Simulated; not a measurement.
# EuS: equation of state

One table from this session's results is given with a row withheld; the runs are named, their logs left out.

Method: DFT PBE, scalar-relativistic.

### The structure to begin with

It takes space group F-43m (No. 216, cubic). Conventional cell: a = 6.506 Å, b = 6.506 Å, c = 6.506 Å, α = 90.00°, β = 90.00°, γ = 90.00°. Around Eu (site symmetry -43m) lie 4 S at 2.82 Å. Around S (site symmetry -43m) lie 4 Eu at 2.82 Å.

Coordinates:

```
Eu S
1.0
     0.00000    3.25312    3.25312
     3.25312    0.00000    3.25312
     3.25312    3.25312    0.00000
Eu S
1 1
Direct
  0.00000 0.00000 0.00000
  0.25000 0.25000 0.25000
```

The cell was relaxed by PAW from a hypothetical start (zincblende type); it needn't be the stable phase of this composition.

Atoms are numbered in the order of the input: Eu1, S2.

Set-up of the first run:

input.yaml

```yaml
crystal:
  lattice:
    - [0.0, 3.1979679581, 3.1979679581]
    - [3.1979679581, 0.0, 3.1979679581]
    - [3.1979679581, 3.1979679581, 0.0]
  atoms:
    - { symbol: Eu, position: [0.0, 0.0, 0.0], spin: 7.0 }
    - { symbol: S, position: [0.25, 0.25, 0.25] }
magnetization:
  spin_polarized: true
kpoints:
  mp_grid: { grid: [9, 9, 9] }
scf:
  occupations: { method: fermi_dirac, width: 0.05 }
hamiltonian:
  xc: pbe
  pseudopotentials: { kind: all_electron, lapw: { basis_error: 0.0005 } }
output:
  forces: true
  stress: true
  eigenvalues: true
```

The run is started by

```
$ dft run input.yaml --threads 1 --pin off --max-ram 3072MiB --backend cpu --events-out ev --progress --plain --runs-dir out
```

Among the steps run: Volume × 0.95, LAPW; Volume × 0.95, PAW; Volume × 0.95, crystal datasets; Volume × 0.975, LAPW; Volume × 0.975, PAW; Volume × 1.025, LAPW; Volume × 1.025, PAW; Volume × 1.05, LAPW; Volume × 1.05, PAW; Volume × 1.05, crystal datasets.

One table of the session follows, with a row left open; its other results are not shown here.

It belongs to the step «The equation of state». 

| method | volume (Å³/atom) | gap on the k mesh (eV) | moment Eu1 (μB) |
| --- | --- | --- | --- |
| LAPW | 32.706 | 0.30 | 6.87 |
| LAPW | 33.566 | 0.33 | 6.88 |
| LAPW | 34.427 | 0.36 | 6.89 |
| LAPW | 35.288 | 0.32 | 6.90 |
| LAPW | 36.148 | ? | ? |
| PAW | 32.706 | 0.30 | 6.71 |
| PAW | 33.566 | 0.32 | 6.73 |
| PAW | 34.427 | 0.36 | 6.74 |
| PAW | 35.288 | 0.32 | 6.76 |
| PAW | 36.148 | 0.29 | 6.77 |
| crystal datasets | 32.706 | 0.30 | 6.72 |
| crystal datasets | 34.427 | 0.36 | 6.75 |
| crystal datasets | 36.148 | 0.29 | 6.78 |

**Question.** Estimate the row for LAPW, 36.148.

The run gave: gap on the k mesh (eV): 0.29; moment Eu1 (μB): 6.91.

To keep in mind: Other magnetic orders may lie lower; this is the state that the run reached. No U acts on the open 4f shell, so gap, moments and field gradients hold for the method alone: without a U such a shell tends to sit at the Fermi level. Warnings in the runs' records: gradients without spin orbit, crystal datasets made.

Timing: 13 timed runs behind this (inputs of 2 atoms) needed 20 to 98 s of wall time each (median 59 s), on one thread (processor not recorded). The program was a development build.
